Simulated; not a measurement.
All numbers below come from DFT PBE, scalar-relativistic, plane waves, PAW. Settings: cutoff 420 eV, Γ-centred meshes spaced at most about 0.3 Å⁻¹, and about 0.25 Å⁻¹ or finer for metals (2π included), Gaussian smearing. No spin polarisation.

All energies are static (0 K, no zero-point motion).

Two relaxed structures of HfBi₂O₂:

A.

```
Hf Bi O
1.0
     3.24326    0.00000    0.00000
    -1.62163    2.80874    0.00000
     0.00000    0.00000   11.53305
Hf Bi O
1 2 2
Direct
  0.00000 0.00000 0.50000
  0.66667 0.33333 0.86818
  0.66667 0.33333 0.13182
  0.33333 0.66667 0.39895
  0.33333 0.66667 0.60105
```

B.

```
Hf Bi O
1.0
    -2.14533    2.14533    5.63240
     2.14533   -2.14533    5.63240
     2.14533    2.14533   -5.63240
Hf Bi O
1 2 2
Direct
  0.00000 0.00000 0.00000
  0.75000 0.25000 0.50000
  0.25000 0.75000 0.50000
  0.50000 0.00000 0.50000
  0.00000 0.50000 0.50000
```

Task: Which is lower in energy, and by how much?

Result: A is lower, by 254 meV/atom. A has space group P-6m2 (No. 187), 21.0 Å³/atom and no gap on its mesh; B has space group I4/mmm (No. 139), 20.7 Å³/atom and no gap. Counting O atoms around Bi and Hf (those within 1.25 times the shortest such distance or 1.15 times the sum of covalent radii; the shortest distance is added where it is long for a bond), A has Hf 6, Bi 3 from 3.6 Å and B has Hf 4, Bi 2 from 2.8 Å. Both come from invented guesses.

Weakly bound directions are ill-defined at this level, which has no dispersion term (P-6m2), and this can change margins and order among such cells. These runs have no spin–orbit coupling, which can matter for Bi and Hf. Cells relaxed within their symmetry can be saddle points.
